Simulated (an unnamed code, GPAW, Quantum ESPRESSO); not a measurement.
# Photoemission of a AlN sheet with a substitutional Si in every 18 sites, part 2 of 7

Aim: core-level components, unfolded bands and work function of a AlN sheet with a substitutional Si in every 18 sites.

unnamed code, Quantum ESPRESSO 7.5 and GPAW 26.7.0; DFT, LDA, plane-wave PAW, default files, scalar-relativistic (the session's first sound run).

So far, gap on the k-mesh (eV): step 2 (the plain sheet) 2.91.

### Step 3. Relaxation

System of this step: Al9SiN8. The cell holds 18 atoms: 1 Si, 9 Al and 8 N. Its edges and angles: a = 9.378 Å, b = 9.378 Å, c = 14.610 Å, α = 90.0°, β = 90.0°, γ = 120.0°. It derives from AlN. How the cell was made: modified sheet; atom substituted; group: Si. Vacuum lies along c.

Levels and vacuum steps follow bond lengths, so the atoms are relaxed first. A dipole correction cancels the field between unlike faces.

File input.yaml:

```yaml
crystal:
  lattice:
    - [9.378, 0.0, 0.0]
    - [-4.689, 8.1215862367, 0.0]
    - [0.0, 0.0, 14.6099874156]
  atoms:
    - { symbol: Si, position: [0.221505342, 0.112528828, 0.5208757], spin: 0.3 }
    - { symbol: Al, position: [0.776669076, 0.55274329, 0.483416194] }
    - { symbol: "N", position: [0.887841883, 0.109726395, 0.482941245] }
    - { symbol: Al, position: [0.441188047, 0.21846824, 0.482458484], spin: 0.3 }
    - { symbol: Al, position: [0.444281637, 0.88767466, 0.48244005] }
    - { symbol: "N", position: [0.555015539, 0.444496397, 0.482090994] }
    - { symbol: Al, position: [0.446697538, 0.560214117, 0.481858683] }
    - { symbol: Al, position: [0.777271746, 0.888177611, 0.481842902] }
    - { symbol: "N", position: [0.219920624, 0.775074031, 0.481578457] }
    - { symbol: "N", position: [0.556060674, 0.112052023, 0.481104149] }
    - { symbol: "N", position: [0.88600497, 0.442446806, 0.480696351] }
    - { symbol: Al, position: [0.112031395, 0.889352344, 0.48060553], spin: 0.3 }
    - { symbol: Al, position: [0.778417767, 0.225121808, 0.480601413] }
    - { symbol: Al, position: [0.113216482, 0.557667433, 0.480545716] }
    - { symbol: "N", position: [0.889680999, 0.777282619, 0.48002693] }
    - { symbol: "N", position: [0.554558916, 0.77637033, 0.480014616] }
    - { symbol: Al, position: [0.110051246, 0.222670749, 0.479309848], spin: 0.3 }
    - { symbol: "N", position: [0.222130116, 0.442516016, 0.4791243] }
magnetization:
  spin_polarized: true
kpoints:
  mp_grid: { grid: [3, 3, 1] }
scf:
  occupations: { method: fermi_dirac, width: 0.03 }
  n_extra_bands: 14
hamiltonian:
  xc: lda
  pseudopotentials: { kind: paw }
output:
  forces: true
  write_potential: true
  volumetric_format: []
efield:
  axis: 3
  dipole_correction: true
relax:
  f_tol: 0.03
  max_steps: 45
```

Started as:

```
$ dft run input.yaml --threads 8 --pin off --max-ram 22528MiB --backend cpu --events-out ev --progress --plain --runs-dir out
```

Numbers of over 12 decimals in the logs are rounded to 6 here.

What it wrote:

```text
Warning: the band count 50 (scf.n_extra_bands) hosts the net moment |M| = 1.2000 μB (N_el = 71) but caps the reachable moment at 2·n_bands − N_el = 29.0000 μB, below the 55 bands that the automatic rule leaves for it — a moment growing past the seed, or the majority channel's smearing tail, pins there with fewer empty majority states than that count leaves; raise or omit scf.n_extra_bands unless the cap is intended
[...]
Crystal: 18 atoms, lattice volume = 1112.759 Å³
Basis set: ecut = 420 eV, 21721 PW (Γ)
Bands: 50, of which v1, the nominal top of the filled ones, is band 36 counted from 1 (35 counted from 0)
Symmetry: 1 space group operations
k-points: 5 of 9 (time reversal used)
[...]
Starting moments: Σ|m| = 1.2 μB on 4 of 18 sites
[...]
SCF iter   1: F=—  HF=-8253.828118 eV  |F-HF|=—  |Δ(HF+E_count)|=         —  Δρ=4.09e-2 (↑4.06e-2 ↓4.09e-2)  dr2=1.05e2  dr2_m=5.81e-2  M=0.980 μB ∫|m|=1.007 μB  β_m=0.30  ethr=3.10e-3  p=0.000 e·Å  D=1.13e-8 V/Å  ΔV_dip=-0.00 eV  dr2_dipole=3.17e-4  V_vac-E_F(+/−)=9.39/9.39 eV  ⟨swp⟩=9.1  Hψ=2771  notcnv=0
efield: sawtooth ramp at fractional position 0.9500 (placed from the atoms, in the widest stretch of the axis that holds none; the zero of the levels goes with the place), width 0.1000; the density the first Hamiltonian is built on has a dipole p = 0.000 e·Å; the dipole correction subtracts the counter field D = 1.13e-8 V/Å, which shifts the + side's vacuum level by -0.00 eV against the − side's; the planar-averaged density in the ramp window peaks in size at 1.7e-7 e/Å³
[...]
spin=Collinear: Resta preconditioning applied to the charge; magnetization (m = ρ↑ − ρ↓) channel mixes plain (no charge-response kernel on spin).
SCF iter   2: F=—  HF=-8225.000877 eV  |F-HF|=—  |Δ(HF+E_count)|=    2.88e1  Δρ=1.29e-2 (↑1.26e-2 ↓1.29e-2)  dr2=1.11e1  dr2_m=2.41e-2  M=0.968 μB ∫|m|=0.982 μB  β_m=0.30  ethr=3.10e-3  p=-0.013 e·Å  D=-2.06e-3 V/Å  ΔV_dip=0.03 eV  dr2_dipole=3.53e-3  V_vac-E_F(+/−)=7.81/7.78 eV  ⟨swp⟩=4.0  Hψ=1357  notcnv=0  defer=91  κ⁻¹=1.0e0(r=1)
[...]
SCF iter   6: F=—  HF=-8220.679371 eV  |F-HF|=—  |Δ(HF+E_count)|=   9.99e-3  Δρ=6.66e-4 (↑5.46e-4 ↓6.66e-4)  dr2=9.60e-3  dr2_m=2.00e-3  M=0.990 μB ∫|m|=0.995 μB  β_m=1.20  ethr=8.62e-5  p=-0.069 e·Å  D=-1.13e-2 V/Å  ΔV_dip=0.16 eV  dr2_dipole=1.55e-5  V_vac-E_F(+/−)=5.34/5.18 eV  ⟨swp⟩=3.6  Hψ=832  notcnv=0  defer=93
[...]
spin-set hold released at iteration 6 (site moments contracting): the magnetisation degrees of freedom join the quasi-Newton model from the next iteration; the mixer history was flushed
SCF iter   7: F=—  HF=-8220.681104 eV  |F-HF|=—  |Δ(HF+E_count)|=   1.73e-3  Δρ=2.94e-4 (↑2.79e-4 ↓2.94e-4)  dr2=3.41e-3  dr2_m=9.64e-5  M=0.994 μB ∫|m|=1.012 μB  β_m=1.20  ethr=1.35e-5  p=-0.072 e·Å  D=-1.18e-2 V/Å  ΔV_dip=0.17 eV  dr2_dipole=2.98e-8  V_vac-E_F(+/−)=5.32/5.15 eV  ⟨swp⟩=2.0  Hψ=704  notcnv=0  defer=91  κ⁻¹=1.0e0(r=1)
density mixer auto → broyden: no gap read (density of states about μ 0.62 of a free-electron gas's, 98 screened modes)
SCF iter   8: F=—  HF=-8220.681585 eV  |F-HF|=—  |Δ(HF+E_count)|=   4.81e-4  Δρ=1.85e-4 (↑1.81e-4 ↓1.85e-4)  dr2=1.38e-3  dr2_m=1.31e-5  M=0.995 μB ∫|m|=1.015 μB  β_m=1.20  ethr=4.80e-6  p=-0.073 e·Å  D=-1.18e-2 V/Å  ΔV_dip=0.17 eV  dr2_dipole=2.69e-7  V_vac-E_F(+/−)=5.30/5.12 eV  ⟨swp⟩=2.0  Hψ=534  notcnv=0  defer=91  κ⁻¹=1.6e-1(r=2)
[...]
SCF iter  14: F=-8220.682025 eV  HF=-8220.682025 eV  |F-HF|=7.16e-8  |Δ(HF+E_count)|=   9.74e-8  Δρ=2.67e-6 (↑2.25e-6 ↓2.67e-6)  dr2=1.56e-7  dr2_m=1.47e-8  M=0.995 μB ∫|m|=1.016 μB  ethr=1.20e-9  p=-0.072 e·Å  D=-1.17e-2 V/Å  ΔV_dip=0.17 eV  dr2_dipole=2.51e-12  V_vac-E_F(+/−)=5.26/5.09 eV  ⟨swp⟩=7.0  Hψ=3375  notcnv=0
SCF 1 converged in 14 iterations: F = -8220.682025 eV  dr2 = 1.56e-7
[...]
relax step   1: F+E_penalty+E_count = -8220.68202527 eV  Δ(F+E_penalty+E_count) = +0.000e0 eV  max|allowed force component| = 9.464e0 eV/Å  Δτ_max = 0.0000 Å  (14 SCF iters, dr2 threshold 2.25e-5 eV, accepted)
[...]
Starting moments: Σ|m| = 1.2 μB on 4 of 18 sites; this step starts from the density that it was given
[...]
iter 1 solved again at ethr=1.25e-3 eV; its pass at ethr=3.10e-3 eV (dr2=8.87e-1 eV) is discarded
SCF iter   1: F=—  HF=-8225.057357 eV  |F-HF|=—  |Δ(HF+E_count)|=         —  Δρ=3.93e-3 (↑3.21e-3 ↓3.93e-3)  dr2=8.89e-1  dr2_m=8.59e-3  M=0.998 μB ∫|m|=1.028 μB  β_m=1.20  ethr=1.25e-3  p=-0.072 e·Å  D=-1.17e-2 V/Å  ΔV_dip=0.17 eV  dr2_dipole=4.59e-3  V_vac-E_F(+/−)=4.70/4.53 eV  ⟨swp⟩=1.0  Hψ=2839  notcnv=0  defer=55
efield: sawtooth ramp at fractional position 0.9500 (handed on by an earlier solve), width 0.1000; the density the first Hamiltonian is built on has a dipole p = -0.072 e·Å; the dipole correction subtracts the counter field D = -1.17e-2 V/Å, which shifts the + side's vacuum level by +0.17 eV against the − side's; the planar-averaged density in the ramp window peaks in size at 4.7e-7 e/Å³
[...]
spin=Collinear: LDOS preconditioning applied to the charge; magnetization (m = ρ↑ − ρ↓) channel mixes plain (no charge-response kernel on spin).
SCF iter   2: F=—  HF=-8224.909584 eV  |F-HF|=—  |Δ(HF+E_count)|=   1.48e-1  Δρ=2.29e-3 (↑2.15e-3 ↓2.29e-3)  dr2=3.87e-1  dr2_m=9.33e-4  M=1.000 μB ∫|m|=1.022 μB  β_m=1.20  ethr=1.25e-3  p=-0.086 e·Å  D=-1.40e-2 V/Å  ΔV_dip=0.21 eV  dr2_dipole=8.67e-4  V_vac-E_F(+/−)=4.67/4.47 eV  ⟨swp⟩=1.6  Hψ=435  notcnv=0  defer=55  κ⁻¹=1.0e0(r=1)
[...]
density mixer auto → broyden: gapped, with many states about μ (density of states about μ 0.43 of a free-electron gas's, 98 screened modes)
SCF iter   3: F=—  HF=-8224.808083 eV  |F-HF|=—  |Δ(HF+E_count)|=   1.02e-1  Δρ=9.18e-4 (↑9.18e-4 ↓7.51e-4)  dr2=2.24e-2  dr2_m=1.05e-3  M=0.999 μB ∫|m|=1.020 μB  β_m=1.20  ethr=5.45e-4  p=-0.092 e·Å  D=-1.49e-2 V/Å  ΔV_dip=0.22 eV  dr2_dipole=4.43e-6  V_vac-E_F(+/−)=4.76/4.55 eV  ⟨swp⟩=3.0  Hψ=860  notcnv=0  defer=69  κ⁻¹=6.9e-2(r=2)
[...]
SCF iter  10: F=-8224.809612 eV  HF=-8224.809612 eV  |F-HF|=1.88e-7  |Δ(HF+E_count)|=   4.79e-8  Δρ=8.96e-6 (↑5.91e-6 ↓8.96e-6)  dr2=2.63e-6  dr2_m=6.60e-8  M=0.999 μB ∫|m|=1.013 μB  ethr=9.53e-9  p=-0.104 e·Å  D=-1.69e-2 V/Å  ΔV_dip=0.25 eV  dr2_dipole=1.02e-9  V_vac-E_F(+/−)=4.87/4.63 eV  ⟨swp⟩=8.4  Hψ=3511  notcnv=0
SCF 2 converged in 10 iterations: F = -8224.809612 eV  dr2 = 2.63e-6
[...]
relax step   2: F+E_penalty+E_count = -8224.80961177 eV  Δ(F+E_penalty+E_count) = -4.128e0 eV  max|allowed force component| = 3.687e0 eV/Å  Δτ_max = 0.1945 Å  (10 SCF iters, dr2 threshold 1.00e-4 eV, accepted)
[...]
SCF iter   2: F=—  HF=-8225.850964 eV  |F-HF|=—  |Δ(HF+E_count)|=   8.21e-2  Δρ=1.52e-3 (↑1.48e-3 ↓1.52e-3)  dr2=1.99e-1  dr2_m=3.02e-4  M=1.000 μB ∫|m|=1.017 μB  β_m=0.46  ethr=6.58e-4  p=-0.083 e·Å  D=-1.36e-2 V/Å  ΔV_dip=0.20 eV  dr2_dipole=1.86e-3  V_vac-E_F(+/−)=4.66/4.46 eV  ⟨swp⟩=2.0  Hψ=578  notcnv=0  defer=75
density mixer auto → msr1: a metal under ldos (density of states about μ 0.44 of a free-electron gas's, 98 screened modes)
SCF iter   3: F=—  HF=-8225.791293 eV  |F-HF|=—  |Δ(HF+E_count)|=   5.97e-2  Δρ=8.86e-4 (↑8.86e-4 ↓8.49e-4)  dr2=2.40e-2  dr2_m=3.68e-3  M=1.000 μB ∫|m|=1.017 μB  β_m=0.63  ethr=2.80e-4  p=-0.094 e·Å  D=-1.53e-2 V/Å  ΔV_dip=0.22 eV  dr2_dipole=2.07e-4  V_vac-E_F(+/−)=4.69/4.46 eV  ⟨swp⟩=2.6  Hψ=745  notcnv=0  defer=82
[...]
SCF iter   8: F=-8225.798136 eV  HF=-8225.798147 eV  |F-HF|=1.09e-5  |Δ(HF+E_count)|=   3.93e-5  Δρ=1.51e-5 (↑1.24e-5 ↓1.51e-5)  dr2=2.35e-5  dr2_m=1.82e-7  M=0.999 μB ∫|m|=1.014 μB  ethr=9.94e-8  p=-0.101 e·Å  D=-1.65e-2 V/Å  ΔV_dip=0.24 eV  dr2_dipole=7.51e-7  V_vac-E_F(+/−)=4.76/4.52 eV  ⟨swp⟩=11.5  Hψ=4095  notcnv=0
SCF 3 converged in 8 iterations: F = -8225.798136 eV  dr2 = 2.35e-5
relax step   3: F+E_penalty+E_count = -8225.79813638 eV  Δ(F+E_penalty+E_count) = -9.885e-1 eV  max|allowed force component| = 1.834e0 eV/Å  Δτ_max = 0.1946 Å  (8 SCF iters, dr2 threshold 1.00e-4 eV, accepted)
[...]
relax step   4: F+E_penalty+E_count = -8226.28946265 eV  Δ(F+E_penalty+E_count) = -4.913e-1 eV  max|allowed force component| = 1.822e0 eV/Å  Δτ_max = 0.2000 Å  (7 SCF iters, dr2 threshold 1.00e-4 eV, accepted)
[...]
relax step   5: F+E_penalty+E_count = -8226.58994008 eV  Δ(F+E_penalty+E_count) = -3.005e-1 eV  max|allowed force component| = 7.148e-1 eV/Å  Δτ_max = 0.1947 Å  (7 SCF iters, dr2 threshold 1.00e-4 eV, accepted)
[...]
relax step   6: F+E_penalty+E_count = -8226.70814639 eV  Δ(F+E_penalty+E_count) = -1.182e-1 eV  max|allowed force component| = 8.016e-2 eV/Å  Δτ_max = 0.2000 Å  (8 SCF iters, dr2 threshold 7.86e-5 eV, accepted)
[...]
relax step   7: F+E_penalty+E_count = -8226.71246656 eV  Δ(F+E_penalty+E_count) = -4.320e-3 eV  max|allowed force component| = 3.794e-2 eV/Å  Δτ_max = 0.0316 Å  (10 SCF iters, accepted)
SCF iter   1: F=—  HF=-8226.713084 eV  |F-HF|=—  |Δ(HF+E_count)|=         —  Δρ=1.06e-4 (↑1.02e-4 ↓1.06e-4)  dr2=6.24e-4  dr2_m=4.59e-6  M=1.000 μB ∫|m|=1.058 μB  β_m=1.20  ethr=1.26e-5  p=-0.043 e·Å  D=-7.01e-3 V/Å  ΔV_dip=0.10 eV  dr2_dipole=2.04e-6  V_vac-E_F(+/−)=4.98/4.88 eV  ⟨swp⟩=2.0  Hψ=1072  notcnv=0  defer=88
[...]
SCF iter   9: F=-8226.712922 eV  HF=-8226.712922 eV  |F-HF|=6.73e-11  |Δ(HF+E_count)|=   2.78e-9  Δρ=3.14e-7 (↑2.02e-7 ↓3.14e-7)  dr2=2.24e-9  dr2_m=1.64e-10  M=1.000 μB ∫|m|=1.057 μB  ethr=1.48e-11  p=-0.043 e·Å  D=-7.03e-3 V/Å  ΔV_dip=0.10 eV  dr2_dipole=8.05e-12  V_vac-E_F(+/−)=4.99/4.88 eV  ⟨swp⟩=5.9  Hψ=2817  notcnv=0
SCF 8 converged in 9 iterations: F = -8226.712922 eV  dr2 = 2.24e-9
[...]
relax step   8: F+E_penalty+E_count = -8226.71292192 eV  Δ(F+E_penalty+E_count) = -4.554e-4 eV  max|allowed force component| = 5.382e-3 eV/Å  Δτ_max = 0.0080 Å  (9 SCF iters, accepted)
NSCF: frozen V_eff on 5 k-points
the band table was solved once a step of the walk had ended and its energy, with any forces and stress, was formed, with the checks that follow a solve (3661 applications of the Hamiltonian). They found nothing against the state; the energy, forces and stress were not computed again (output.eigenvalues in the input reference)
[...]
SCF converged after 9 iterations
Stability not checked: this state was not tested for a lower state beside it, because the mixer in use, unlike msr1, does not test its closes by its own steps (another_mixer; see scf.mixing.algorithm and scf.lower_state_search)
Magnetization: 1.0000 μB (36.0000 up, 35.0000 down)
Absolute magnetization: 1.0601 μB (∫|ρ↑−ρ↓|, with the PAW one-centre terms)
[...]
Per-site moments (μB) at R_I (Å): [(0.236248, 0.974801), (0.000709611, 0.737019), (0.013000, 0.737023), (0.00446866, 0.738502), (5.0266815432897024e-5, 0.743734), (0.013097, 0.737052), (4.9616872886162386e-5, 0.743747), (5.055640154492746e-5, 0.743713), (0.012954, 0.737037), (0.013059, 0.737023), (0.00058216, 0.744288), (0.004338, 0.738579), (0.000709988, 0.737023), (0.000709445, 0.737037), (0.012927, 0.737019), (0.0009456, 0.744469), (0.00442111, 0.738517), (0.013062, 0.737068)]
Free energy (F): -8226.712922 eV
[...]
Internal energy: -8226.712038 eV  (E = F + TS)
E sigma→0 (E₀):  -8226.712480 eV
Entropy (-TS):   -0.000883 eV (-0.049 meV/atom)
Fermi energy:    -2.665396 eV
Dipole field:    D = -0.007036 V/Å  (p = -0.043271 e·Å, saw-weighted, corrected)
Work function:   Φ+ = 4.9867 eV   Φ− = 4.8840 eV
Levels:          The Fermi level and band energies are counted from a zero that moves with the ramp; work functions are not
[...]
--- Forces (eV/Å), atoms counted from 1 ---
  atom   1  Si    -0.00119450    -0.00114137    -0.00017283
  atom   2  Al    -0.00018434     0.00132009    -0.00184561
  atom   3  N     -0.00206631     0.00188977     0.00007512
  atom   4  Al    -0.00066693     0.00020364    -0.00098522
  atom   5  Al     0.00066948    -0.00010908     0.00100438
  atom   6  N      0.00214426     0.00156729     0.00043670
  atom   7  Al    -0.00057939     0.00057877     0.00156917
  atom   8  Al    -0.00099566     0.00034667     0.00027303
  atom   9  N      0.00004802    -0.00099547    -0.00047648
  atom  10  N      0.00229833     0.00077368    -0.00012422
  atom  11  N     -0.00010028     0.00025261     0.00166453
  atom  12  Al     0.00155682    -0.00538129     0.00314142
  atom  13  Al     0.00059308    -0.00197595    -0.00158976
  atom  14  Al     0.00096821     0.00074294    -0.00288730
  atom  15  N      0.00019640    -0.00102241     0.00011650
  atom  16  N     -0.00094165    -0.00091676    -0.00025574
  atom  17  Al     0.00012040     0.00211556     0.00062176
  atom  18  N     -0.00185988     0.00176119     0.00025029
  max |Σ_I F_I| component: 8.16e-4 eV/Å
--- Band table (eV; the first three rows and the last of 10) ---
  k-point 0 ↑: bands = [... 32 lower, -3.5407, -3.3048, -2.9781, -2.9745, -0.5245, 0.9094, 1.1577, 1.1598, ... 10 higher]
  k-point 1 ↑: bands = [... 32 lower, -3.7117, -3.2916, -3.1047, -3.0438, -0.0656, 0.7701, 0.9809, 1.2335, ... 10 higher]
  k-point 2 ↑: bands = [... 32 lower, -3.7116, -3.2935, -3.1058, -3.0407, -0.0652, 0.7708, 0.9803, 1.2274, ... 10 higher]
  k-point 4 ↓: bands = [... 32 lower, -3.6855, -3.0715, -2.8743, -2.4223, -0.0416, 0.7960, 1.2369, 1.3297, ... 10 higher]
--- Relaxed structure (8 steps of the walk, 8 accepted, 0 SCFs on fresh bases) ---
  F+E_penalty+E_count = -8226.71292192 eV   max|allowed force component| = 5.382e-3 eV/Å
  atoms:
    - { symbol: Si, position: [0.221853, 0.110869, 0.588558] }
    - { symbol: Al, position: [0.777411, 0.555205, 0.464587] }
    - { symbol: N, position: [0.885298, 0.110482, 0.473484] }
    - { symbol: Al, position: [0.471912, 0.235845, 0.505852] }
    - { symbol: Al, position: [0.444023, 0.888548, 0.475250] }
    - { symbol: N, position: [0.558004, 0.447276, 0.473531] }
    - { symbol: Al, position: [0.444017, 0.555243, 0.475260] }
    - { symbol: Al, position: [0.777306, 0.888534, 0.475216] }
    - { symbol: N, position: [0.222073, 0.774625, 0.473429] }
    - { symbol: N, position: [0.558004, 0.110504, 0.473556] }
    - { symbol: N, position: [0.888458, 0.444119, 0.462236] }
    - { symbol: Al, position: [0.096905, 0.861054, 0.505524] }
    - { symbol: Al, position: [0.777402, 0.221995, 0.464615] }
    - { symbol: Al, position: [0.110594, 0.555207, 0.464610] }
    - { symbol: N, position: [0.885337, 0.774621, 0.473383] }
    - { symbol: N, position: [0.555116, 0.777443, 0.473209] }
    - { symbol: Al, position: [0.096769, 0.235758, 0.505733] }
    - { symbol: N, position: [0.222060, 0.447255, 0.473497] }
```

Run time: 71 s. Hardware: 8 threads of Arm Neoverse V2, shared host; peak memory 2.3 GiB; 9.1 min of CPU time.

The steps of the relaxation:

```csv
step,energy less that of the first step (eV),largest force component (eV/Å)
1,0.0000,9.4636
2,-4.1276,3.6867
3,-5.1161,1.8336
4,-5.6074,1.8223
5,-5.9079,0.7148
6,-6.0261,0.0802
7,-6.0304,0.0379
8,-6.0309,0.0054
```

The atoms that moved most (Å):

```csv
atom,dx,dy,dz,length
Si1,0.011,-0.013,0.989,0.989
Al17,-0.186,0.106,0.386,0.441
Al12,-0.009,-0.230,0.364,0.431
Al4,0.207,0.141,0.342,0.424
Al2,-0.005,0.020,-0.275,0.276
N11,0.015,0.014,-0.270,0.270
Al13,0.005,-0.025,-0.234,0.235
Al14,-0.013,-0.020,-0.233,0.234
```

This step gave:

| Property | Result |
| --- | --- |
| free energy | -8226.7129 eV |
| energy at zero smearing | -8226.7125 eV |
| smearing term TS | 8.83e-4 eV |
| Fermi energy | -2.665 eV |
| gap by band count | 0.2559 eV |
| magnetization | 1.0000 μB |
| absolute magnetization | 1.060 μB |
| symmetry operations | 1 |

The relaxation ends 335 meV an atom lower, with a largest force component of 0.0054 eV/Å.

(Part 2 of 7 ends here.)

[Logs are printed without paths, hosts, clocks, repeated set-up lines and the standing remarks that a program may print on its own settings, such as how far it seeks lower states.]

[Hosts, paths, dates, database ids (printed as entryN), source tags and the programs' standing remarks are cut or masked in the printed files.]

[Maps of the electrostatic potential energy from the unnamed code leave out the sawtooth potential of an applied field or a dipole correction, so their vacuum need not be flat; work functions include it.]
